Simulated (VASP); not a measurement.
ZnCdS2, 4 atoms in the cell. It takes space group P-4m2 (No. 115, tetragonal). Conventional cell: a = 3.970 Å, b = 3.970 Å, c = 5.620 Å, α = 90.00°, β = 90.00°, γ = 90.00°. Zn (site symmetry -4m2) is surrounded by 4 S at 2.37 Å. Cd (site symmetry -4m2) is surrounded by 4 S at 2.50 Å. S (site symmetry 2mm) is surrounded by 2 Zn at 2.37 Å and 2 Cd at 2.50 Å. The cell was built by a generator and needn't be a form met in nature.

| Property | Result |
| --- | --- |
| Program | VASP 6.6.1 |
| Task | relaxation of cell and atoms |
| Functional | PBE |
| Potentials or basis | VASP PAW PBE potentials, release 64 (Zn, Cd, S) |
| Cutoff | 520 eV |
| k mesh | 4 × 4 × 3 |
| Occupations | gaussian, width 0.15 eV |
| Spin | no spin polarisation |
| Further INCAR settings | PREC = Normal; ALGO = Fast; EDIFF = 0.0001; IBRION = 2; EDIFFG = -0.08; NSW = 24; ISIF = 3 |

Potentials or basis: VASP PAW PBE potentials, release 64 (Zn, Cd, S).

The run is started by

```sh
$ cat potpaw_PBE.64/Zn/POTCAR potpaw_PBE.64/Cd/POTCAR potpaw_PBE.64/S/POTCAR > POTCAR
$ mpirun -np 4 vasp_std > vasp.out
```

Hardware: 4 MPI ranks on AMD EPYC 9R14 (Zen 4), with other jobs on the host.

**Question.** How long does it take, and how much memory?

**Answer.** Wall time 10 s on 4 MPI ranks on AMD EPYC 9R14 (Zen 4), on a shared host, peak memory 0.14 GiB a rank. Counts: scf iterations 37, k points 12, ion steps 6.
